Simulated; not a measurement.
# Two states of GdCo$_{2}$

```xyz
6
Lattice="1.9826 3.4339 0.0000 -1.9826 3.4339 3.8844 3.9651 0.0000 3.8844" Properties=species:S:1:pos:R:3 pbc="T T T"
Gd    0.0000    0.0000    0.0000
Gd    1.9826    3.4339    3.8844
Co   -0.0002    2.2894    1.9422
Co    1.9824    5.7233    5.8265
Co    1.9824    1.1445    1.9422
Co    3.9649    4.5784    5.8265
```

Level: PBE, with U_eff = 1.79 eV on Co d, U_eff = 4.2 eV on Gd f (all-electron-ortho-atomic projectors); 420 eV; 5×5×5 Γ-centred mesh; fermi-dirac occupations (width 0.1 eV); the program, fixed geometry.

State A: Gd1 up, Gd2 up, Co3 down, Co4 down, Co5 down, Co6 down (collinear spin). State B: Gd1 up, Gd2 down, Co3 down, Co4 down, Co5 down, Co6 down (collinear spin).

Question: Which state is lower, and how do they differ?

Answer: State A is lower by 34.6 meV an atom at zero smearing; in free energy at this smearing B lies +33.4 meV an atom from A.

```
state  free energy (meV/atom)  largest moment in a small sphere (μB)  net moment (μB/cell)  gap on mesh (eV)  pressure (GPa)  largest force (eV/Å)
    A                     0.0                                   7.24                  9.69             metal             2.4                  0.01
    B                    33.4                                   7.25                  4.52             metal             2.1                  0.01
```

Origin: a known structure type with other elements, at an estimated volume, so it need not be a known compound. Caveats: the k mesh is coarse if the cell is a metal.

Of two timed runs behind this (inputs of 6 atoms), the shorter took 6.3 min of wall time and the longer 7.6 min, on one thread (processor not recorded). The program was a development build.
